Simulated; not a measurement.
Molecular dynamics on a 2×2×1 supercell (12 atoms) of WS₂ (CdI2 type), relaxed with r2SCAN+rVV10. Forces come from PBEsol in a plane-wave code: a Langevin thermostat at fixed volume, 1300 K, steps of 1 fs. Spin polarisation is off, nuclei are classical, and the run is far too short for thermal averages. The structure comes from a prototype and may be hypothetical.

```yaml
crystal:
  lattice:
    - [6.4575288123, 1.0e-10, 0.0]
    - [-3.2287644062, 5.5923839971, 0.0]
    - [0.0, 0.0, 5.9936451124]
  atoms:
    - { symbol: W, position: [0.0, 0.0, 0.0] }
    - { symbol: S, position: [0.1666666667, 0.3333333333, 0.2566832689] }
    - { symbol: S, position: [0.3333333333, 0.1666666667, 0.7433167311] }
    - { symbol: W, position: [0.0, 0.5, 0.0] }
    - { symbol: S, position: [0.1666666667, 0.8333333333, 0.2566832689] }
    - { symbol: S, position: [0.3333333333, 0.6666666667, 0.7433167311] }
    - { symbol: W, position: [0.5, 0.0, 0.0] }
    - { symbol: S, position: [0.6666666667, 0.3333333333, 0.2566832689] }
    - { symbol: S, position: [0.8333333333, 0.1666666667, 0.7433167311] }
    - { symbol: W, position: [0.5, 0.5, 0.0] }
    - { symbol: S, position: [0.6666666667, 0.8333333333, 0.2566832689] }
    - { symbol: S, position: [0.8333333333, 0.6666666667, 0.7433167311] }
kpoints:
  mp_grid: { grid: [3, 3, 2] }
hamiltonian:
  xc: pbesol
scf:
  occupations: { method: fermi_dirac, width: 0.112 }
md:
  ensemble: nvt_langevin
  temperature: 1300
  timestep: 1.0
  n_steps: 20
  initial_velocities: maxwell_boltzmann
  seed: 7918
```

Command: `dft run input.yaml --threads 4 --pin off --max-ram 3686MiB --backend cpu --events-out ev --progress --plain --runs-dir out`.

**Question.** What wall time did it need on 4 threads of Arm Neoverse V1 (shared host), load about 0.8 per core, and how much host memory at the peak?

**Answer.** About 58 s, with a peak of 0.69 GiB.

**Question.** How do temperature and energy develop?

**Answer.** The temperature goes from 1192 K to 531 K in 20 fs. The thermostat hasn't had time to restore it. The atoms start on their lattice sites with kinetic energy alone, so much of it first passes into potential energy. By the last step the atoms have moved 0.13 Å in the root mean square, the drift of the whole cell taken out, 0.28 Å at most.

| step | t (fs) | T (K) | free energy F from step 0 (meV/atom) | kinetic energy (meV/atom) | largest force (eV/Å) |
| --- | --- | --- | --- | --- | --- |
| 0 | 0 | 1192 | 0.0 | 154.0 | 0.03 |
| 1 | 1 | 1182 | 0.4 | 152.7 | 0.19 |
| 2 | 2 | 1190 | 1.8 | 153.8 | 0.39 |
| 3 | 3 | 1123 | 3.9 | 145.2 | 0.59 |
| 4 | 4 | 1098 | 6.9 | 142.0 | 0.77 |
| 5 | 5 | 1151 | 10.7 | 148.8 | 0.94 |
| 6 | 6 | 1101 | 15.4 | 142.4 | 1.10 |
| 7 | 7 | 1101 | 20.7 | 142.3 | 1.25 |
| 8 | 8 | 1155 | 26.6 | 149.2 | 1.39 |
| 9 | 9 | 1080 | 33.1 | 139.6 | 1.53 |
| 10 | 10 | 977 | 40.0 | 126.3 | 1.70 |
| 11 | 11 | 894 | 47.0 | 115.5 | 1.86 |
| 12 | 12 | 847 | 54.2 | 109.5 | 2.02 |
| 13 | 13 | 830 | 61.7 | 107.3 | 2.19 |
| 14 | 14 | 724 | 69.2 | 93.6 | 2.35 |
| 15 | 15 | 695 | 76.6 | 89.9 | 2.50 |
| 16 | 16 | 710 | 84.0 | 91.8 | 2.66 |
| 17 | 17 | 710 | 91.3 | 91.7 | 2.80 |
| 18 | 18 | 616 | 98.0 | 79.7 | 2.94 |
| 19 | 19 | 565 | 103.6 | 73.0 | 3.05 |
| 20 | 20 | 531 | 108.9 | 68.6 | 3.15 |

Positions (Å) and forces (eV/Å) at step 20:
```
W    0.036   0.022   0.023     0.736   1.181  -0.573
S    0.070   1.938   1.505    -1.123  -0.670   0.745
S    1.838   0.815   4.332    -2.191   1.136   0.877
W   -1.597   2.718  -0.066    -0.334   1.295   2.849
S   -1.501   4.721   1.570    -1.761  -0.941   0.145
S   -0.001   3.805   4.589    -0.002  -1.048  -2.204
W    3.217  -0.011   0.062    -0.158   1.645   0.079
S    3.087   1.845   1.544     1.538   0.705   0.094
S    4.704   1.080   4.476     1.618  -2.240  -1.504
W    1.599   2.777  -0.038     0.275  -1.596  -0.342
S    1.594   4.659   1.511     1.095   0.028   0.359
S    3.206   3.743   4.505     0.307   0.506  -0.527
```
